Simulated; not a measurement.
**An added Zn started as a split pair with an O atom in rutile SnO2, 73 atoms, charge +2**

All numbers come from an electronic-structure code (PAW, plane waves, no spin–orbit coupling) at the single k point (¼, ¼, ¼) without its symmetry partners. The atoms were relaxed with PBEsol in a fixed cell; other functionals are single points on those atoms unless said otherwise. The valence top and gap of the host come from its small cell on a dense mesh, with the band extrema sought between the mesh points, lined up by the mean potential, PBEsol gap 0.92 eV, HSE06 gap 2.75 eV. The charge correction uses an assumed dielectric constant of 12.

Cell: a = 9.538 Å, b = 9.538 Å, c = 9.636 Å, α = 90.00°, β = 90.00°, γ = 90.00°.

Nearest atoms after relaxation, from the placed atom (for vacancies from the middle of the vacant sites): O at 1.89 Å, O at 1.90 Å, O at 2.20 Å, O at 2.20 Å, O at 2.20 Å, O at 2.20 Å, Sn at 2.67 Å, Sn at 2.67 Å.

Chemical potentials μ are those of reference phases of the elements at zero temperature by the same functional (the usual solids, diamond for C, grey Sn, and the molecules H2, N2, O2, F2, Cl2, Br2 and S8).

| functional | E(defect) − E(host) − Σ nμ + q·E_VBM (eV) | monopole (eV) | alignment (eV) | formation energy at E_F = VBM (eV) | moment (μB) | wall time, shared host |
| --- | --- | --- | --- | --- | --- | --- |
| PBEsol | -2.82 | 0.71 | 0.38 | -1.73 | 0 (no spin) | 14 s on NVIDIA GB300 (relaxation) |

(1) Estimate the formation energy and moment that HSE06 gives on these atoms.

HSE06 one-electron levels near the gap (the ten most localised at most), from the host's valence top, not corrected for the charge's images:

```
level (eV)  spin  filling  atoms sharing it  element of the atom with most weight
     -0.10  both     2.00              45.6                                spread
```

All elements are taken at their own reference at once; growth conditions shift these energies, within the limits that competing phases set.

One k point and a cell of this size can leave errors of several tenths of an eV in such numbers.

Results:

(1) -4.00 eV at E_F = VBM (-5.11 eV before the monopole term 0.71 eV and the alignment 0.40 eV), moment 0 (no spin).
